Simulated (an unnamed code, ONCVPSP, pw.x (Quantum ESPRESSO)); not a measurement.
## From atom to crystal: ONCV potential for Ta (Z = 73)

* Element: Ta
* Generator: ONCVPSP 4.0.1.1 (patched build)
* Type: optimised norm-conserving Vanderbilt (ONCV)
* Functional: PBE
* Relativity: scalar-relativistic
* Frozen core: [Kr] 4d10 4f14
* Valence charge: 13
* Reference configuration: 5s2 5p6 5d3 6s1 (charge +1)
* Partial waves: 5s+6s: rc 1.60 bohr, ncon 4, nbas 9, qcut 6.4 1/bohr, 2 projectors; 5p: rc 1.70 bohr, ncon 4, nbas 8, qcut 6.3 1/bohr, 3 projectors, debl 2.6 Ha; 5d: rc 2.65 bohr, ncon 3, nbas 7, qcut 5 1/bohr, 1 projector
* Local potential: polynomial inside 1.00 bohr (lpopt 2, dvloc0 1 Ha)
* Core correction: polynomial model core, fcfact 0.75

Atomic tests: cutoffs needed: 17 Ha and 26 Ha (the cutoffs (Ha) at which the residual kinetic energy of the hardest occupied pseudo-wave falls to 1 and 0.1 mHa per electron); ghost test: no bound ghost flagged; GHOST(+) flagged for s at 179.5 eV; largest excitation error: -27 meV (all-electron minus pseudo) for 5s2 5p6 5d2 6s0, out of 4 test configurations.

Crystal test: bcc Ta in pw.x 7.5, no spin, 14³ k-points, Fermi–Dirac smearing 0.01 Ry, cutoffs 60/240 Ry. The reference is all-electron LAPW (unnamed code) with the same functional, mesh and smearing; V0 and B0 come from Birch–Murnaghan fits to the pressures at five volumes. Errors are pseudo minus all-electron; Δ is the rms difference of the E(V) curves that follow from these fits, minima aligned, over ±6 % about the mean V0. Mesh and smearing are coarse, so the numbers serve the comparison and aren't converged zero-temperature values; the lattice is a test structure that the element need not adopt.

```csv
V (Å³/atom),P all-electron (GPa),P pseudo (GPa)
17.282,12.43,10.67
17.737,6.48,4.99
18.192,1.22,-0.06
18.647,-3.44,-4.57
19.102,-7.57,-8.53
```

All-electron: a0 = 3.321 Å (V0 = 18.31 Å³/atom), B0 = 193.2 GPa.

Pseudopotential: mean pressure error (GPa): -1.32; a0 (Å): 3.313; a0 error (%): -0.22; B0 error (%): -1.4; Δ (meV/atom): 5.1.

Problem. At the middle volume, how do free energy and pressure move when the wave cutoff is lowered (ecutrho kept at four times it)?

Solution.

| cutoff (Ry) | shift of F (meV/atom) | shift of P (GPa) |
| --- | --- | --- |
| 27 | +133.6 | +26.03 |
| 36 | +65.8 | -5.07 |
| 48 | +15.9 | +0.09 |

The run at the middle volume (104 k-points, 8 iterations) took about 31 s on one core of a shared host (Neoverse-N1, 64 threads, 124 GiB, load 48).
